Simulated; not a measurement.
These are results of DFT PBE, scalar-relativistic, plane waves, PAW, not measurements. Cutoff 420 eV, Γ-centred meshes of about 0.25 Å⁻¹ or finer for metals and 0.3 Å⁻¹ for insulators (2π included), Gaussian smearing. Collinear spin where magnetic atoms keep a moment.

Temperature and zero-point effects are left out.

Compare these two cells of Sc5Mo, each relaxed at this level.

A. (opposed moments up to 0.3 μB)

```
CELL_PARAMETERS angstrom
3.25834 0.00000 0.00000
-1.62917 2.82181 0.00000
0.00000 0.00000 29.97239
ATOMIC_POSITIONS crystal
Sc 0.33333 0.66667 0.36907
Sc 0.66667 0.33333 0.45622
Sc 0.66667 0.33333 0.28159
Sc 0.66667 0.33333 0.10395
Sc 0.33333 0.66667 0.19350
Sc 0.33333 0.66667 0.89605
Sc 0.66667 0.33333 0.80650
Sc 0.66667 0.33333 0.63093
Sc 0.33333 0.66667 0.54378
Sc 0.33333 0.66667 0.71840
Mo 0.33333 0.66667 0.02887
Mo 0.66667 0.33333 0.97113
```

B. (no moments)

```
CELL_PARAMETERS angstrom
5.55840 0.00000 0.00000
-2.77920 4.81372 0.00000
0.00000 0.00000 4.94672
ATOMIC_POSITIONS crystal
Sc 0.00000 0.68682 0.00000
Sc 0.68682 0.00000 0.00000
Sc 0.31318 0.31318 0.00000
Sc 0.66667 0.33333 0.50000
Sc 0.33333 0.66667 0.50000
Mo 0.00000 0.00000 0.50000
```

Question: Which is lower in energy, and by how much?

Answer: They are level within the accuracy (under 1 meV/atom apart). A has Sc and Mo ordered on hcp sites, space group P-3m1 (No. 164), 23.0 Å³/atom and no gap on its mesh; B has Sc and Mo ordered on hcp sites, space group P-62m (No. 189), 22.1 Å³/atom and no gap. Counting all near atoms (those within 1.25 times the shortest distance at each site; a plus sign parts nearer from farther groups; a slash parts the counts of unlike sites), A has Sc 12/3+9, Mo 3+3 and B has Sc 12, Mo 12. Their magnetic states differ too. Even the lower one lies +0.09 eV/atom against the reference forms of the elements (uncorrected), so neither is stable at this level. In A, Sc on its first site is surrounded by 12 Sc at 3.22–3.26 Å; Sc on its second site is surrounded by 12 Sc at 3.22–3.26 Å; Mo is surrounded by 3 Mo at 2.56 Å, 3 Sc at 2.93 Å and 6 Mo at 3.26 Å; 3 more sites not described. In B, Sc on a site of symmetry m2m is surrounded by 6 Sc at 3.02–3.13 Å, 2 Mo at 3.02 Å and 4 Sc at 3.31 Å; around Sc on a site of symmetry -6 lie 9 Sc at 3.13–3.21 Å and 3 Mo at 3.21 Å; around Mo lie 6 Sc at 3.02 Å and 6 Sc at 3.21 Å. Both come from trial cells of a structure search, whose lowest cell (P4/nmm, 22.9 Å³/atom) lies 56 meV/atom below the lower of the two.

For metals, differences of a few meV/atom aren't resolved. Another magnetic order may lie lower. Trial moments fell under 0.15 μB along the way in P-62m; another start might hold them. Cells relaxed within their symmetry can be saddle points. Some candidate types were left out of the draw beforehand, so a known form may be missing.

Wall time of the runs, where recorded: PBE single point (6 atoms), 97 s; PBE cell relaxation (3 runs, 6 to 12 atoms), 1.9 to 14 min each. They ran on one thread of Intel Xeon at 2.5 GHz (Skylake/Cascade Lake). Launch command: `dft run input.yaml --threads 1 --pin off --max-ram 2560MiB --backend cpu --events-out ev --progress --plain --runs-dir out`. This isn't a like-for-like benchmark. The hosts were shared, and the program was a development build.
